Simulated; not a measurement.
# Relaxing Hf2Cu

The calculation used an electronic-structure code, DFT PBE, scalar-relativistic, plane waves, PAW. Cutoff 420 eV, Γ-centred k mesh, Gaussian smearing, no spin polarisation in the final step.

Hf2Cu was placed on the AlB2 structure type (P6/mmm, No. 191), with Cu in place of Al, Hf in place of B, at a guessed volume.

```
Hf Cu
1.0
     3.87017    0.00000    0.00000
    -1.93508    3.35166    0.00000
     0.00000    0.00000    4.17875
Hf Cu
2 1
Direct
  0.33333 0.66667 0.50000
  0.66667 0.33333 0.50000
  0.00000 0.00000 0.00000
```

Cell and atoms relax at zero pressure; the relaxation can't lower the symmetry of the start. After a coarse first stage the cell is made exact in the group found at 0.06 Å.

Formation energies are uncorrected and refer to the elements' standard structures at the same level.

**Question.** Which crystal results?

**Answer.** It keeps P6/mmm (No. 191), but not the shape of the type it started on. Conventional cell: a = 4.851 Å, c = 2.786 Å. Hf has 5 Hf at 2.79–2.80 Å and 6 Cu at 3.13 Å; around Cu lie 2 Cu at 2.79 Å and 12 Hf at 3.13 Å.

```cif
data_structure
_symmetry_space_group_name_H-M 'P6/mmm'
_symmetry_Int_Tables_number 191
_cell_length_a 4.8505
_cell_length_b 4.8505
_cell_length_c 2.7858
_cell_angle_alpha 90.000
_cell_angle_beta 90.000
_cell_angle_gamma 120.000
_cell_volume 56.76
loop_
_atom_site_label
_atom_site_type_symbol
_atom_site_symmetry_multiplicity
_atom_site_Wyckoff_symbol
_atom_site_fract_x
_atom_site_fract_y
_atom_site_fract_z
_atom_site_occupancy
Hf1 Hf 2 d 0.33333 0.66667 0.50000 1
Cu1 Cu 1 a 0.00000 0.00000 0.00000 1
```

**Question.** What are its volume, energy, density and gap?

**Answer.** The volume per atom is 18.92 Å³ and the density is 12.30 g/cm³. The energy over the elements is 0.50 eV/atom. The gap on the 12×12×16 mesh is 0 eV (a metal).

The final run used a 12×12×16 mesh on its 3-atom cell and 0.10 eV smearing. For metals, differences of a few meV/atom aren't resolved. Spin–orbit coupling is left out. A structure relaxed within its symmetry needn't be a true minimum.

Cost: 4 runs of about 3.1 core-minutes in all, on Arm Neoverse V2 (shared hosts).